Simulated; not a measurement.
¹⁴N nuclear quadrupole resonance in Si₃N₄

Cell: a COD entry, ions relaxed with PBE at fixed cell.

Space group P31c (No. 159); a = 7.7650, c = 5.6275 Å, γ = 120.00°.

| site | Wyckoff | site symmetry | x | y | z |
| --- | --- | --- | --- | --- | --- |
| Si1 | 6c | 1 | 0.5119 | 0.0824 | 0.1925 |
| Si7 | 6c | 1 | 0.1676 | 0.2536 | 0.9858 |
| N13 | 2a | 3.. | 0.0000 | 0.0000 | 0.9867 |
| N15 | 2b | 3.. | 0.3333 | 0.6667 | 0.6341 |
| N17 | 6c | 1 | 0.3442 | 0.9543 | 0.9655 |
| N23 | 6c | 1 | 0.3187 | 0.3160 | 0.2326 |

One atom of each set is listed.

Computed with an electronic-structure code: DFT, r2SCAN, plane waves and PAW, scalar-relativistic, 500 eV cutoff, Γ-centred 4×4×5 k-points, Fermi–Dirac smearing 0.02 eV.

¹⁴N: I = 1, Q = 20.44 mb (year-2017 value). Static lattice, zero field.

Q: At which frequencies do the ¹⁴N NQR lines lie?

A: For I = 1 the lines are ν± = (3/4)|C_Q|(1 ± η/3) and ν₀ = |C_Q|η/2.

| site | atoms | V_zz (10²¹ V/m²) | C_Q (MHz) | η | line frequencies (MHz) |
| --- | --- | --- | --- | --- | --- |
| N13 | 2 | -5.63 | -2.78 | 0.00 | 2.09 |
| N15 | 2 | -3.75 | -1.85 | 0.00 | 1.39 |
| N17 | 6 | -4.54 | -2.24 | 0.12 | 0.138, 1.61, 1.75 |
| N23 | 6 | -4.44 | -2.20 | 0.11 | 0.123, 1.59, 1.71 |

An axis of threefold or higher order runs through N13 and N15, so V_zz lies along it and η is zero. At N17 and N23 V_zz stands upright on the plane through its three neighbours (within 4°) in each case.

The database positions were far from equilibrium, so the relaxed structure may not be the compound's real one.

Cost: the run behind this (28 atoms in its input) took 48 s (wall time) on one thread of Intel Xeon 6975P-C (Granite Rapids). Launch command: `dft run input.yaml --threads 1 --pin off --max-ram 3072MiB --backend cpu --events-out ev --progress --plain --runs-dir out`. The host was shared, so the time is rough. The program was a development build.
